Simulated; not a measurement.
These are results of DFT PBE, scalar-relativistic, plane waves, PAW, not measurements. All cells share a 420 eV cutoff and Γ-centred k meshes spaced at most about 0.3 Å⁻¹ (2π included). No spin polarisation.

All energies are static (0 K, no zero-point motion).

Two forms of BeZn5O6 were relaxed alike.

A.

```xyz
12
Lattice="2.9502 0.0000 0.0000 0.0000 4.2933 0.0000 0.0000 0.0000 9.0416" Properties=species:S:1:pos:R:3 pbc="T T T"
Be    0.0000    0.0000    0.0000
Zn    0.0000    0.0000    6.1004
Zn    1.4751    2.1467    7.6064
Zn    1.4751    2.1467    1.4352
Zn    0.0000    0.0000    2.9412
Zn    1.4751    2.1467    4.5208
O     0.0000    2.1467    6.0543
O     1.4751    0.0000    7.7628
O     0.0000    2.1467    0.0000
O     1.4751    0.0000    1.2788
O     0.0000    2.1467    2.9873
O     1.4751    0.0000    4.5208
```

B.

```xyz
12
Lattice="2.1383 -6.4761 0.0000 2.1383 6.4761 0.0000 0.0000 0.0000 4.1962" Properties=species:S:1:pos:R:3 pbc="T T T"
Be    0.0000    0.0000    0.0000
Zn    2.1383    2.0491    0.0000
Zn    2.1383   -2.0491    0.0000
Zn    2.1383    0.0000    2.0981
Zn    2.1383   -4.3791    2.0981
Zn    2.1383    4.3791    2.0981
O     2.1383    2.2449    2.0981
O     2.1383   -2.2449    2.0981
O     0.0000    0.0000    2.0981
O     2.1383   -4.6893    0.0000
O     2.1383    4.6893    0.0000
O     2.1383    0.0000    0.0000
```

Question: Which is lower in energy, and by how much?

Answer: They are level within the accuracy (under 1 meV/atom apart). A has Be and Zn ordered on rock salt sites, space group Pmmm (No. 47), 9.5 Å³/atom and a gap of 0.93 eV on its mesh; B has Be and Zn ordered on rock salt sites, space group Cmmm (No. 65), 9.7 Å³/atom and a gap of 0.75 eV. Counting O atoms around Be and Zn (those within 1.25 times the shortest such distance or 1.15 times the sum of covalent radii, 1.27 where that leaves under three; a plus sign parts nearer from farther groups; the shortest distance is added where it exceeds 1.18 times the sum of covalent radii; a slash parts the counts of unlike sites), A has Be 4+2 from 2.0 Å, Zn 6 and B has Be 2+4, Zn 5/6. Both come from invented guesses. The lowest form computed isn't among them: it has Be and Zn ordered on rock salt sites, space group P-3m1 (No. 164), 9.5 Å³/atom and lies 10 meV/atom below the best shown.

Kohn–Sham gaps at this level usually fall short of measured ones. Cells relaxed within their symmetry can be saddle points. Some structure types and database cells were kept out of the candidates from the start, so a known form may be missing.
